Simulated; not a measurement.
AlAs built on the wurtzite prototype, relaxed with r2SCAN. It is hexagonal, P6_3mc (No. 186); conventional cell a = 4.007 Å, c = 6.584 Å, 22.89 Å³ an atom. Around Al lie 4 As at 2.46–2.47 Å; around As lie 4 Al at 2.46–2.47 Å.

The axes x, y and z are those of this cell:
```xyz
4
Lattice="4.0070 0.0000 0.0000 -2.0035 3.4701 0.0000 0.0000 0.0000 6.5841" Properties=species:S:1:pos:R:3 pbc="T T T"
Al    0.0000    2.3134    0.0017
Al    2.0035    1.1567    3.2937
As    0.0000    2.3134    2.4674
As    2.0035    1.1567    5.7594
```

Unstrained: The PBE gap is indirect, 1.722 eV (Γ to k = (1/2, 0, 0.350)), below the direct gap of 1.777 eV at Γ. With r2SCAN the valence top lies at Γ and the conduction bottom at M, 2.132 eV higher; the smallest vertical gap, at Γ, is 2.287 eV. HSE06 gives an indirect gap of 2.406 eV, from Γ to k = (1/2, 0, 0.350); the least direct gap is 2.525 eV at Γ. Meshes: PBE 12×12×4, r2SCAN 12×12×4, HSE06 6×6×4. Strains are changes of length per length, and xy shears are angles. After each strain the atoms were relaxed again with r2SCAN within the symmetry that the strain leaves, so tilts or polar shifts that break it weren't tested; points keep the names that they have in the unstrained zone. These are computed values for a spin-unpolarised cell that may be hypothetical; none is a measurement.

Problem. Apply xy shear, engineering strain (angle) -4.0 %. How far does the gap move, against the unstrained cell?

Solution. r2SCAN: the gap goes from 2.132 to 1.751 eV (-0.381 eV); with r2SCAN the top three valence levels at Γ, grouped 2+1 from the top over 129 meV, become 1+1+1 over 264 meV. The r2SCAN energy rises by 5.1 meV an atom.

Problem. Estimate what uniaxial +0.5 % along x, other directions held does to the gap.

Solution. r2SCAN: the gap goes from 2.132 to 2.075 eV (-0.057 eV); with r2SCAN the top three valence levels at Γ, grouped 2+1 from the top over 129 meV, become 1+1+1 over 123 meV. The r2SCAN energy rises by 0.3 meV an atom.

Problem. Estimate what isotropic +4.0 % on every length does to the gap.

Solution. r2SCAN: the gap goes from 2.132 to 1.676 eV (-0.456 eV); it turns from indirect (Γ → M) to direct (Γ); with r2SCAN the top three valence levels at Γ, grouped 2+1 from the top over 129 meV, become 2+1 over 100 meV. The r2SCAN energy rises by 68.7 meV an atom.

Problem. Estimate what epitaxial -2.0 % in the xy plane, free normal strain +0.96 % does to the gap.

Solution. r2SCAN: the gap goes from 2.132 to 1.976 eV (-0.156 eV); the edges go from Γ → M to Γ → (1/2, 0, 0.350); with r2SCAN the top three valence levels at Γ, grouped 2+1 from the top over 129 meV, become 2+1 over 414 meV. The r2SCAN energy rises by 10.0 meV an atom.

The runs are scalar-relativistic, without spin-orbit coupling.

Where an edge lies off the special points, it is a point of the mesh or the k point where a search put PBE's edge or least direct gap, reused for the other functionals, whose own edges may lie a little apart.

Coordinates of k points refer to the reciprocal vectors of the primitive cell of the runs.

The meshes of the hybrids are coarse, so their gaps aren't converged to the digits shown.

The splittings at Γ are without spin-orbit coupling, which regroups them where it is of like size or larger.

Wall times with 4 atoms in the input: PBE single point, 6.3 s; r2SCAN single point (5 runs), 15 to 62 s each; HSE06 single point, 2.4 min. They ran on 2 threads (processor not recorded). The times give a sense of scale, and aren't a controlled comparison. The program was a development build.
